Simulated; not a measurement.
Theory: DFT PBE, scalar-relativistic, plane waves, PAW. All cells share a 420 eV cutoff and Γ-centred k meshes spaced at most about 0.3 Å⁻¹ (about 0.25 or finer for metals, 2π included). No spin polarisation.

These are static total energies at zero pressure.

Two relaxed structures of Li₃ZrN₂:

A.

```xyz
6
Lattice="-1.5680 5.0466 2.5191 1.5680 -5.0466 2.5191 1.5680 5.0466 -2.5191" Properties=species:S:1:pos:R:3 pbc="T T T"
Li    1.5680    2.6699    1.4549
Li    1.5680   -2.6699    1.4549
Li    0.0000    5.0466    0.7820
Zr    0.0000    0.0000    0.4306
N     1.5680    1.3690   -0.1492
N     0.0000    3.6775    2.3699
```

B.

```xyz
6
Lattice="3.1814 0.0000 0.0000 -1.5907 2.7551 0.0000 0.0000 0.0000 9.9676" Properties=species:S:1:pos:R:3 pbc="T T T"
Li    1.5907    0.9184    2.7492
Li    1.5907    0.9184    7.2184
Li    0.0000    0.0000    0.0000
Zr    0.0000    0.0000    4.9838
N     0.0000    1.8368    6.2826
N     0.0000    1.8368    3.6851
```

**Question.** Which is lower in energy, and by how much?

**Answer.** B is lower, by 58 meV/atom. A has space group Imm2 (No. 44), 13.3 Å³/atom and no gap on its mesh; B has space group P-6m2 (No. 187), 14.6 Å³/atom and no gap. Counting N atoms around Li and Zr (those within 1.25 times the shortest such distance or 1.15 times the sum of covalent radii, 1.27 where that leaves under three; the shortest distance is added where it exceeds 1.18 times the sum of covalent radii; a slash parts the counts of unlike sites), A has Li 2/3, Zr 4 and B has Li 3/6 from 4.1 Å, Zr 6. In A, around Li on a site of symmetry m lie 3 N at 2.07–2.08 Å, 1 Zr at 2.81 Å, 9 Li at 2.93–3.25 Å and 2 Zr at 3.26 Å; around Zr lie 4 N at 2.16 Å, 4 Li at 2.68–2.81 Å, 2 Zr at 3.14 Å and 6 Li at 3.26–3.27 Å; N is surrounded by 4 Li at 2.07–2.10 Å and 2 Zr at 2.16 Å; 1 more site not described. In B, Li on a site of symmetry 3m is surrounded by 3 N at 2.06 Å, 3 Zr at 2.89 Å and 9 Li at 3.18–3.31 Å; around Zr lie 6 N at 2.25 Å, 6 Li at 2.89 Å and 6 Zr at 3.18 Å; N has 3 Li at 2.06 Å, 3 Zr at 2.25 Å and 1 N at 2.60 Å; 1 more site not described. Both come from invented guesses. The lowest form computed isn't among them: it has space group P4mm (No. 99), 14.6 Å³/atom and lies 17 meV/atom below the best shown.

Cells relaxed within their symmetry can be saddle points. Some types were kept out of the candidates beforehand, so the set may lack a known form.
